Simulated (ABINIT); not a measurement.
# MoAs2 (F-43m) in ABINIT: equation of state

How stiff is MoAs2 in PBE, and what volume does it want? The cell is scaled to several volumes.

Program: ABINIT 10.8.3 (patched build). These are calculated values, not measurements. Logs are shortened: lines on timing, memory, paths and dates and some standing lists are left out, and cuts for length are marked. The log counts tension as positive stress, the text compression.

### Step 1. The crystal as given

It takes space group F-43m (No. 216, cubic). The conventional cell has a = 6.119 Å, b = 6.119 Å, c = 6.119 Å, α = 90.00°, β = 90.00°, γ = 90.00°. Mo (site symmetry -43m) has 4 As at 2.65 Å as nearest neighbours. As (site symmetry -43m) has 4 Mo at 2.65 Å and 4 As at 2.65 Å as nearest neighbours. As (site symmetry -43m) has 4 As at 2.65 Å as nearest neighbours.

The cell was built by a generator and needn't be a form met in nature.

### Step 2. Equation of state, PBE

Contents of run.abi:

```
# Datasets: one volume each
ndtset 7
getwfk -1
scalecart1 3*0.9795861087
scalecart2 3*0.9864848297
scalecart3 3*0.9932883884
scalecart4 3*1.0000000000
scalecart5 3*1.0066227096
scalecart6 3*1.0131594038
scalecart7 3*1.0196128224

# Pseudopotentials
pp_dirpath "./"
pseudos "Mo.GGA_PBE-JTH.xml, As.GGA_PBE-JTH.xml"

# Structure
acell 3*1.0 Angstrom
rprim
     0.0000000000     3.0593800000     3.0593800000
     3.0593800000     0.0000000000     3.0593800000
     3.0593800000     3.0593800000     0.0000000000
ntypat 2
znucl 42 33
natom 3
typat 1 2 2
xred
     0.0000000000     0.0000000000     0.0000000000
     0.2500000000     0.2500000000     0.2500000000
     0.5000000000     0.5000000000     0.5000000000

# Plane-wave basis
ecut 15.0
pawecutdg 30.0
pawxcdev 0

# k points
kptopt 1
ngkpt 8 8 8
nshiftk 1
shiftk 0.0 0.0 0.0

# Exchange and correlation
ixc 11

# Bands and occupations
nband 27
occopt 3
tsmear 0.00183747

# SCF cycle
nstep 100
tolvrs 1.0e-9

# Output
iomode 3
prtwf 1
prtden 0
prteig 0
prtebands 0
```

Potentials or basis: JTH PAW PBE v2.0.

Command:

```sh
> abinit run.abi > log 2>&1
```

run.abo:

```text
.Version 10.8.3 of ABINIT
 DATASET    1 : space group F-4 3 m (#216); Bravais cF (face-center cubic)
================================================================================
 Values of the parameters that define the memory need for DATASET  1.
     intxc =       0    ionmov =       0      iscf =      17    lmnmax =      18
     lnmax =       6     mgfft =      30  mpssoang =       3    mqgrid =    3001
     natom =       3  nloc_mem =       2    nspden =       1   nspinor =       1
    nsppol =       1      nsym =      24    n1xccc =       1    ntypat =       2
    occopt =       3   xclevel =       2
       mpw =        1036          nfft =       27000          nkpt =          29
 PAW method is used; the additional fine FFT grid is defined by:
   mgfftf=        40    nfftf =     64000
================================================================================
================================================================================
[... 71 lines left out ...]
 DATASET    7 : space group F-4 3 m (#216); Bravais cF (face-center cubic)
================================================================================
 Values of the parameters that define the memory need for DATASET  7.
     intxc =       0    ionmov =       0      iscf =      17    lmnmax =      18
     lnmax =       6     mgfft =      30  mpssoang =       3    mqgrid =    3001
     natom =       3  nloc_mem =       2    nspden =       1   nspinor =       1
    nsppol =       1      nsym =      24    n1xccc =       1    ntypat =       2
    occopt =       3   xclevel =       2
       mpw =        1155          nfft =       27000          nkpt =          29
 PAW method is used; the additional fine FFT grid is defined by:
   mgfftf=        45    nfftf =     91125
================================================================================
================================================================================

--------------------------------------------------------------------------------
------------- Echo of variables that govern the present computation ------------
--------------------------------------------------------------------------------
 -outvars: echo values of preprocessed input variables --------
            acell      1.8897261259E+00  1.8897261259E+00  1.8897261259E+00 Bohr
              amu      9.59400000E+01  7.49215900E+01
             ecut      1.50000000E+01 Hartree
           getwfk          -1
              ixc          11
           jdtset        1    2    3    4    5    6    7
         kptrlatt        8    0    0      0    8    0      0    0    8
          kptrlen1     6.40737132E+01
          kptrlen2     6.45249514E+01
          kptrlen3     6.49699652E+01
          kptrlen4     6.54089647E+01
          kptrlen5     6.58421493E+01
          kptrlen6     6.62697077E+01
          kptrlen7     6.66918192E+01
            natom           3
            nband          27
           ndtset           7
            ngfft          30      30      30
[... 139 lines left out ...]
- pspini: atom type   1  psp file is ./Mo.GGA_PBE-JTH.xml
 Pseudopotential format is: paw10
 basis_size (lnmax)=  6 (lmn_size= 18), orbitals=   0   0   1   1   2   2
 Spheres core radius: rc_sph= 2.20740211
 Shapefunction is SIN type: shapef(r)=[sin(pi*r/rshp)/(pi*r/rshp)]**2
 Radius for shape functions =  1.91008465
 Compensation charge density is not taken into account in XC energy/potential

- pspini: atom type   2  psp file is ./As.GGA_PBE-JTH.xml
 Pseudopotential format is: paw10
 basis_size (lnmax)=  6 (lmn_size= 18), orbitals=   0   0   1   1   2   2
 Spheres core radius: rc_sph= 2.10391912
 Shapefunction is BESSEL type: shapef(r,l)=aa(1,l)*jl(q(1,l)*r)+aa(2,l)*jl(q(2,l)*r)
 Radius for shape functions =  1.70360438
 Compensation charge density is not taken into account in XC energy/potential

   3.28139599E+03                                ecore*ucvol(ha*bohr**3)
--------------------------------------------------------------------------------

================================================================================

--- !BeginCycle
iteration_state: {dtset: 1, }
solver: {iscf: 17, nstep: 100, nline: 4, wfoptalg: 10, }
tolerances: {tolvrs: 1.00E-09, }
...
[... 1345 lines left out ...]
-Cartesian components of stress tensor (GPa)         [Pressure= -5.6999E+00 GPa]
- sigma(1 1)=  5.69989072E+00  sigma(3 2)=  0.00000000E+00
- sigma(2 2)=  5.69989072E+00  sigma(3 1)=  0.00000000E+00
- sigma(3 3)=  5.69989072E+00  sigma(2 1)=  0.00000000E+00

== END DATASET(S) ==============================================================
================================================================================

 -outvars: echo values of variables after computation  --------
            acell      1.8897261259E+00  1.8897261259E+00  1.8897261259E+00 Bohr
           etotal1    -2.9650845427E+02
           etotal2    -2.9651017910E+02
           etotal3    -2.9651117882E+02
           etotal4    -2.9651150962E+02
           etotal5    -2.9651124993E+02
           etotal6    -2.9651046026E+02
           etotal7    -2.9650919561E+02
            fcart1    -0.0000000000E+00 -0.0000000000E+00 -0.0000000000E+00
                      -0.0000000000E+00 -0.0000000000E+00 -0.0000000000E+00
                      -0.0000000000E+00 -0.0000000000E+00 -0.0000000000E+00
            fcart2    -1.8442358866E-31  6.1474529554E-31 -9.2211794331E-31
                       7.3769435465E-31 -1.2294905911E-31 -7.3769435465E-31
                      -5.5327076598E-31 -4.9179623643E-31  1.6598122980E-30
            fcart3     1.2210691583E-31 -7.3264149497E-31  3.6632074749E-31
                       1.2210691583E-31  3.6632074749E-31 -3.6632074749E-31
                      -2.4421383166E-31  3.6632074749E-31 -0.0000000000E+00
            fcart4    -0.0000000000E+00 -0.0000000000E+00 -0.0000000000E+00
[... 52 lines left out ...]
           xangst3     0.0000000000E+00  0.0000000000E+00  0.0000000000E+00
                       1.5194233149E+00  1.5194233149E+00  1.5194233149E+00
                       3.0388466297E+00  3.0388466297E+00  3.0388466297E+00
           xangst4     0.0000000000E+00  0.0000000000E+00  0.0000000000E+00
                       1.5296900000E+00  1.5296900000E+00  1.5296900000E+00
                       3.0593800000E+00  3.0593800000E+00  3.0593800000E+00
           xangst5     0.0000000000E+00  0.0000000000E+00  0.0000000000E+00
                       1.5398206926E+00  1.5398206926E+00  1.5398206926E+00
                       3.0796413853E+00  3.0796413853E+00  3.0796413853E+00
           xangst6     0.0000000000E+00  0.0000000000E+00  0.0000000000E+00
                       1.5498198084E+00  1.5498198084E+00  1.5498198084E+00
                       3.0996396168E+00  3.0996396168E+00  3.0996396168E+00
           xangst7     0.0000000000E+00  0.0000000000E+00  0.0000000000E+00
                       1.5596915383E+00  1.5596915383E+00  1.5596915383E+00
                       3.1193830766E+00  3.1193830766E+00  3.1193830766E+00
             xred      0.0000000000E+00  0.0000000000E+00  0.0000000000E+00
                       2.5000000000E-01  2.5000000000E-01  2.5000000000E-01
                       5.0000000000E-01  5.0000000000E-01  5.0000000000E-01
 Calculation completed.
```

It took 5 min on 1 thread of Intel Xeon at 2.70GHz, shared host; peak memory 0.16 GiB.

Results:

```
Equilibrium volume                      : 19.11 Å³/atom
Bulk modulus                            : 112 GPa
Pressure derivative of the bulk modulus : 4.4
```

Energy against volume, from the lowest point:
```tsv
volume (Å³/atom)	energy (meV/atom)
17.945	27.71
18.327	12.07
18.708	3.00
19.090	0.00
19.472	2.36
19.854	9.52
20.236	20.99
```

Caveat: pressures at fixed basis lie under the slope of the energies.
